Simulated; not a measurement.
The elements of this relaxed trial crystal are hidden behind letters.

```
lattice vectors (Å)
   3.3468    0.0000    0.0000
   0.0000    3.8188    0.0000
   0.0000    0.0000    8.0254
fractional positions
X 0.5000 0.5000 0.2235
X 0.0000 0.0000 0.5000
X 0.5000 0.5000 0.7765
Z 0.0000 0.0000 0.0000
```

All numbers below come from DFT PBE, scalar-relativistic, plane waves, PAW. Cutoff 420 eV, Γ-centred 14×12×6 mesh (4-atom cell), Gaussian smearing of 0.10 eV, no spin polarisation.

| Quantity | Value |
| --- | --- |
| Space group | Pmmm (No. 47) |
| Conventional cell | a = 3.347 Å, b = 3.819 Å, c = 8.025 Å |
| Volume per atom | 25.64 Å³ |
| Density | 6.94 g/cm³ |
| Formation energy | +0.13 eV/atom |
| Gap on the 14×12×6 mesh of the 4-atom cell | 0 eV (a metal) |

Energies are uncorrected and count from the elements' standard states at the same level.

**Question.** X is a p-block element of period 5 and Z is a p-block element of period 4. Which elements are they?

**Answer.** X = Sn, Z = Ge, so the formula is Sn3Ge. Density times volume gives a mean mass of 6.94 × 25.64/1.6605 = 107.2 u per atom, and this set has 107.2 u. Among the elements that the hints allow, noble gases aside, only these give it. Around Sn on a site of symmetry mm2 lie 4 Ge at 3.11 Å, 6 Sn at 3.35–3.37 Å, 1 Sn at 3.59 Å and 2 Sn at 3.82 Å; around Sn on a site of symmetry mmm lie 10 Sn at 3.35–3.37 Å, 2 Sn at 3.82 Å and 2 Ge at 4.01 Å; around Ge lie 8 Sn at 3.11 Å, 2 Ge at 3.35 Å, 2 Ge at 3.82 Å and 2 Sn at 4.01 Å.

A structure relaxed within its symmetry needn't be a true minimum.

Wall time of the runs with 4 atoms in the input, where recorded: PBE single point, 10 s; PBE cell relaxation (2 runs), 42 s to 12 min each. They ran on one thread of Intel Xeon at 2.5 GHz (Skylake/Cascade Lake). Launch command: `dft run input.yaml --threads 1 --pin off --max-ram 2560MiB --backend cpu --events-out ev --progress --plain --runs-dir out`. The times give a sense of scale, and aren't a controlled comparison. The hosts were shared, so the times are rough. The program was a development build.
